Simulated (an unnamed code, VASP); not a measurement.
Two plane-wave programs on Fe

```
Fe
1.0
     2.41790    0.00000    0.00000
    -1.20895    2.09396    0.00000
     0.00000    0.00000    7.78276
Fe
4
Direct
  0.00000 0.00000 0.00000
  0.00000 0.00000 0.50000
  0.33333 0.66667 0.25000
  0.66667 0.33333 0.75000
```

Alike in both runs: task single point; functional PBE; k mesh 17 × 17 × 5; occupations fermi-dirac, width 0.1 eV; no spin polarisation.

|  | VASP | unnamed code |
| --- | --- | --- |
| version | VASP 6.6.1 | unnamed code |
| potentials or method | VASP PAW PBE potentials, release 64 (Fe) | plane waves (420 eV) with PAW, scalar-relativistic |
| plane-wave cutoff (eV) | 520 | 420 |
| valence electrons in the cell | 32 | 64 |

The unnamed code gave:

| Property | Result |
| --- | --- |
| pressure (GPa) | 12.8 |
| largest component of the traceless stress (GPa) | 0.13 |

Task: Estimate VASP's values.

Result: Pressure (GPa): 12.0; largest component of the traceless stress (GPa): 0.06.

The two sets of potentials don't hold the same shells in valence.

Caveats: the run has no spin polarisation. Spin polarisation is off, so any magnetic state and its effect on volume and gap are missing.

How long it took:

- unnamed code: 9 s of wall time on 1 thread of an Intel Xeon Platinum 8259CL (Skylake/Cascade Lake), started by `dft run input.yaml --threads 1 --pin off --max-ram 3584MiB --backend cpu --events-out ev --progress --plain --runs-dir out`.

Each time is that of a single run on a host shared with other jobs, which can slow it. A time includes anything else that the run computed. The unnamed code was a development build.
